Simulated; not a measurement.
Input

```yaml
crystal:
  lattice:
    - [-1.8862394649, 1.8862394649, 1.8862394649]
    - [1.8862394649, -1.8862394649, 1.8862394649]
    - [1.8862394649, 1.8862394649, -1.8862394649]
  atoms:
    - { symbol: Sn, position: [0.0, 0.0, 0.0] }
hamiltonian:
  xc: r2scan0
  pseudopotentials:
    kind: paw
    paw:
      Sn: "pseudopotentials/Sn.paw"
basis:
  ecutwfc: 500
  fft_grid_basis: typed
kpoints:
  mp_grid: { grid: [6, 6, 6], shift: [0, 0, 0] }
magnetization:
  spin_polarized: false
scf:
  occupations: { method: fermi_dirac, width: 0.1 }
output:
  write_density: true
  write_potential: true
  elf: true
  volumetric_format: npy
```

Terminal output

```
Engine: dft, aarch64-unknown-linux-gnu
Pseudopotentials: kind: paw
Pseudopotential: Sn, paw, valence charge 14, recommended cutoff 500 eV (meta_gga) 
Functional definition: r2SCAN0
  parameter a = 0.25
  parameter k0 = 0.174
  parameter k1 = 0.065
  parameter a1 = 4.9479
  exchange = (1 - a)*r2scan_x(k0 = k0, k1 = k1, a1 = a1) + a*exact_x
  correlation = r2scan_c
Crystal: 1 atoms, lattice volume = 26.844 Å³
Basis set: ecut = 500 eV, 675 PW (Γ), exchange–correlation on 96×96×96 points (64 copies of the dense FFT grid, shifted against one another)
Bands: 11, of which v1, the nominal top of the filled ones, is band 7 counted from 1 (6 counted from 0)
Symmetry: 48 space group operations
Space group: Im-3m (ITA 229), of the structure as read, at distance tolerance 3.0e-5 Å
k-points: 16 of 216
Non-local potential: Sn, projectors of the file, l = 0: 2, l = 1: 2, l = 2: 2, l = 3: 2
PAW form: soft (Blöchl's): semilocal exchange-correlation on the pseudo side does not see the compensation charge
PAW frozen core: Sn, regenerated for the run's functional, and the local potential with it (the file was generated under x = pbe(κ = 0.804, μ = 0.2195149727645171), c = pbe(β = 0.06672455060314922))
PAW one-centre angular grid: Sn, 590 points (default); XC on 249 of its mesh's 2787 points in the sphere
Initial density: superposition of atomic densities (neutral atoms: chi_scale 0, normalization atom), corrected by the library's trained network
Initial wavefunctions: pseudopotential atomic-orbital guess
Functional: x = r2scan, c = r2scan; τ floored in thin density (d = 2e-4 eV/Å³), warm-up for x = 0.75 r2scan + 0.25 exact, c = r2scan; τ floored in thin density (d = 2e-4 eV/Å³)
SCF iter   1: F=—  HF=-6038.418337 eV  |F-HF|=—  |Δ(HF+E_count)|=         —  Δρ=4.55e-3  dr2=2.34e-3  dr2_τ=2.81e-4  ethr=1.77e-3  ⟨swp⟩=11.3  Hψ=885  notcnv=0
SCF iter   2: F=—  HF=-6038.426225 eV  |F-HF|=—  |Δ(HF+E_count)|=   7.89e-3  Δρ=1.71e-3  dr2=3.01e-4  dr2_τ=1.45e-5  ethr=1.67e-5  ⟨swp⟩=4.1  Hψ=543  notcnv=0
iter 3 solved again at ethr=1.84e-7 eV; its pass at ethr=2.15e-6 eV (dr2=2.57e-5 eV) is discarded
SCF iter   3: F=—  HF=-6038.426762 eV  |F-HF|=—  |Δ(HF+E_count)|=   5.37e-4  Δρ=4.87e-4  dr2=2.82e-5  dr2_τ=1.50e-6  ethr=1.84e-7  ⟨swp⟩=2.8  Hψ=663  notcnv=0
SCF iter   4: F=—  HF=-6038.426823 eV  |F-HF|=—  |Δ(HF+E_count)|=   6.07e-5  Δρ=7.08e-5  dr2=8.11e-7  dr2_τ=1.35e-8  ethr=1.84e-7  ⟨swp⟩=4.0  Hψ=358  notcnv=0
SCF iter   5: F=—  HF=-6038.426824 eV  |F-HF|=—  |Δ(HF+E_count)|=   1.40e-6  Δρ=2.22e-5  dr2=8.61e-8  dr2_τ=5.19e-9  ethr=5.79e-9  ⟨swp⟩=4.1  Hψ=493  notcnv=0
SCF iter   6: F=—  HF=-6038.426824 eV  |F-HF|=—  |Δ(HF+E_count)|=   2.10e-7  Δρ=1.19e-5  dr2=2.33e-8  dr2_τ=1.11e-9  ethr=6.15e-10  ⟨swp⟩=4.0  Hψ=364  notcnv=0
SCF iter   7: F=-6038.426824 eV  HF=-6038.426824 eV  |F-HF|=2.26e-10  |Δ(HF+E_count)|=   4.73e-8  Δρ=1.54e-6  dr2=2.15e-10  dr2_τ=5.87e-11  ethr=1.66e-10  ⟨swp⟩=4.0  Hψ=449  notcnv=0
SCF 1 converged in 7 iterations: F = -6038.426824 eV  dr2 = 2.15e-10
Initial density: handed on by an earlier stage of this run
Initial wavefunctions: those handed on with the density
Functional: x = 0.75 r2scan + 0.25 exact, c = r2scan; τ floored in thin density (d = 2e-4 eV/Å³)
Frozen-core exchange: fock
iter 1 solved again at ethr=9.05e-6 eV; its pass at ethr=1.00e-1 eV (dr2=1.27e-3 eV) is discarded
SCF iter   1: F=—  HF=-6038.239172 eV  |F-HF|=—  |Δ(HF+E_count)|=         —  Δρ=3.03e-3  dr2=1.44e-3  dr2_τ=1.37e-5  ethr=9.05e-6  ⟨swp⟩=4.7  Hψ=1028  notcnv=0
SCF iter   2: F=—  HF=-6038.240836 eV  |F-HF|=—  |Δ(HF+E_count)|=   1.66e-3  Δρ=1.66e-3  dr2=4.47e-4  dr2_τ=3.69e-6  ethr=9.05e-6  ⟨swp⟩=4.0  Hψ=353  notcnv=0
SCF iter   3: F=—  HF=-6038.241129 eV  |F-HF|=—  |Δ(HF+E_count)|=   2.93e-4  Δρ=1.16e-4  dr2=4.34e-6  dr2_τ=1.32e-7  ethr=3.16e-6  ⟨swp⟩=3.9  Hψ=340  notcnv=0
SCF iter   4: F=-6038.241143 eV  HF=-6038.241145 eV  |F-HF|=1.42e-6  |Δ(HF+E_count)|=   1.55e-5  Δρ=9.33e-5  dr2=1.77e-6  dr2_τ=1.13e-8  ethr=2.74e-8  ⟨swp⟩=4.0  Hψ=632  notcnv=0
SCF 2 stopped early in 4 iterations: F = -6038.241143 eV  dr2 = 1.77e-6
hybrid outer 1: dexx = +1.851e-3 eV, tail = 1.85e-5 eV
Frozen-core exchange: fock
SCF iter   1: F=—  HF=-6038.241042 eV  |F-HF|=—  |Δ(HF+E_count)|=         —  Δρ=3.28e-5  dr2=1.82e-7  dr2_τ=6.38e-9  ethr=6.62e-7  ⟨swp⟩=3.6  Hψ=402  notcnv=0
SCF iter   2: F=-6038.241043 eV  HF=-6038.241043 eV  |F-HF|=3.47e-8  |Δ(HF+E_count)|=   1.14e-6  Δρ=2.48e-5  dr2=8.53e-8  dr2_τ=2.01e-9  ethr=1.20e-9  ⟨swp⟩=4.6  Hψ=547  notcnv=0
SCF 3 converged in 2 iterations: F = -6038.241043 eV  dr2 = 8.53e-8
hybrid outer 2: dexx = +2.756e-7 eV, tail = 1.94e-7 eV, Δε = 1.41e-3 eV (about 2.17e-4 eV left of the loop's levels)
hybrid SCF converged: 2 outer / 6 inner (+7 warm-up), last move |dexx| = 2.76e-7 eV, tail = 1.94e-7 eV
Stability not checked: this state was not tested for a lower state beside it, because the functional holds exact exchange (a hybrid, or Hartree-Fock), whose exchange loop this test does not read (fock_operator; see scf.lower_state_search)
Free energy (F): -6038.241043 eV
Frozen-core exchange: fock
Harris-Foulkes:  -6038.241043 eV  (|F-HF|=3.47e-8)
Internal energy: -6038.234709 eV  (E = F + TS)
E sigma→0 (E₀):  -6038.237876 eV
Entropy (-TS):   -0.006334 eV (-6.334 meV/atom)
Fermi energy:    11.102166 eV
--- Per-component energies (eV) ---
  E_band       = -116.961432
  E_kinetic    = 185.428637
  E_local      = -813.368117  (includes V_loc(G=0)·N_el)
  E_nonlocal   = -34.103807
  E_hartree    = 517.195054
  E_xc         = -287.487205
  E_vxc        = -80.713608  (∫ρ·V_xc dr)
  E_exx        = -41.828282  (= α·E_x^exact, valence–valence)
  E_paw        = -4203.517774  (= ΣΔE_a)
  E_vpaw       = -329.796258  (= ΣTr[D̂ρ^β])
  E_aug_tail   = -0.000000  (compensation charges beyond the density's cutoff)
  E_vtau       = 4.859397  (kinetic-family band-sum trace: ∫τ·v_τ [+ j·A + Jᵃ·Aᵃ] dr)
  E_ewald      = -1361.322330
  E_core_change = 0.769115  (= ΣΔE_core)
  E_smearing   = -0.006334  (= −TS)
  E_closure    = -0.000000  (closes the sum)
  Σ components = -6038.241043   (vs F -6038.241043, Δ=-9.09e-13)
--- Band table (eV; the first three rows and the last of 16) ---
  k-point 0: bands = ["-13.9026", "-13.9026", "-13.9026", "-13.7427", "-13.7427", "-2.5067", "20.6524", "20.6524", "20.6524", "24.7726"]
  k-point 1: bands = ["-13.9161", "-13.8864", "-13.8408", "-13.7563", "-13.7450", "-1.7902", "16.2265", "18.6376", "19.7797", "22.2647"]
  k-point 2: bands = ["-13.9432", "-13.8783", "-13.7630", "-13.7505", "-13.7150", "0.3569", "9.5737", "16.4113", "18.3321", "20.8662"]
  k-point 15: bands = ["-13.9288", "-13.9288", "-13.6740", "-13.6740", "-13.6740", "8.3677", "10.0941", "10.0941", "10.0941", "15.6188"]
  guard bands above this table: 1 of the run's 11 bands, where the rule asks 2: the bands that hold charge and the lowest empty level above them stay in the table. The solve was not asked for them (output.publish_guard_bands: true or output.eigenvalues: true publishes all)
```

Command:

```sh
dft run input.yaml --threads 4 --pin off --max-ram 8192MiB --backend cpu --events-out ev --progress --plain --runs-dir out
```

On 4 threads of Arm Neoverse V2 (shared host) this took about 3.6 s of wall time and 11 s of CPU time, with 0.94 GiB at the peak.
